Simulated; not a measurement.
Level of theory: DFT PBE, scalar-relativistic, plane waves, PAW. All cells share a 420 eV cutoff and Γ-centred k meshes spaced at most about 0.3 Å⁻¹ (2π included). Spin is collinear.

These are static total energies at zero pressure.

Two forms of V2Te6Mo were relaxed alike.

A. (parallel moments up to 1.0 μB)

```yaml
crystal:
  lattice:
    - [3.58746, 0.00000, 0.00000]
    - [-1.79373, 3.10683, 0.00000]
    - [0.00000, 0.00000, 26.05730]
  atoms:
    - { symbol: V, position: [0.66667, 0.33333, 0.71300] }
    - { symbol: V, position: [0.66667, 0.33333, 0.28700] }
    - { symbol: Te, position: [0.66667, 0.33333, 0.93105] }
    - { symbol: Te, position: [0.00000, 0.00000, 0.64556] }
    - { symbol: Te, position: [0.00000, 0.00000, 0.21966] }
    - { symbol: Te, position: [0.00000, 0.00000, 0.78034] }
    - { symbol: Te, position: [0.00000, 0.00000, 0.35444] }
    - { symbol: Te, position: [0.66667, 0.33333, 0.06895] }
    - { symbol: Mo, position: [0.00000, 0.00000, 0.00000] }
```

B. (opposed moments near 1.0 μB on the magnetic atoms; signs in the order of the file + − 0 0 0 0 0 0 0)

```yaml
crystal:
  lattice:
    - [3.58636, 0.00000, 0.00000]
    - [-1.79318, 3.10588, 0.00000]
    - [0.00000, 0.00000, 25.37175]
  atoms:
    - { symbol: V, position: [0.00000, 0.00000, 0.16576] }
    - { symbol: V, position: [0.00000, 0.00000, 0.83424] }
    - { symbol: Te, position: [0.33333, 0.66667, 0.09654] }
    - { symbol: Te, position: [0.33333, 0.66667, 0.42921] }
    - { symbol: Te, position: [0.33333, 0.66667, 0.76502] }
    - { symbol: Te, position: [0.33333, 0.66667, 0.90346] }
    - { symbol: Te, position: [0.33333, 0.66667, 0.23498] }
    - { symbol: Te, position: [0.33333, 0.66667, 0.57079] }
    - { symbol: Mo, position: [0.00000, 0.00000, 0.50000] }
```

Task: Which would you expect to be lower, and how large is the difference?

Result: They are level within the accuracy (2 meV/atom apart, with A the lower in these runs). A has space group P-6m2 (No. 187), 32.3 Å³/atom and a gap of 0.09 eV on its mesh; B has space group P-6m2 (No. 187), 31.4 Å³/atom and a gap of 0.08 eV. Their magnetic states differ too, which can make part of the margin. In A, V is surrounded by 6 Te at 2.71–2.72 Å; Te on its first site has 3 Mo at 2.74 Å; Mo has 6 Te at 2.74 Å; 2 more sites not described. In B, V has 6 Te at 2.72 Å; Te on its first site has 3 V at 2.72 Å; Mo has 6 Te at 2.74 Å; 2 more sites not described. Both come from invented guesses. Shaken at random and relaxed again, A came back.

Weakly bound directions are ill-defined at this level, which has no dispersion term (P-6m2 at 32.3 Å³/atom, P-6m2 at 31.4 Å³/atom), and this can change margins and order among such cells. These runs have no spin–orbit coupling, which can matter for Te. Kohn–Sham gaps at this level usually fall short of measured ones. The missing spin–orbit coupling can work the other way here. Another magnetic order may lie lower. Cells without such a test can be saddle points.
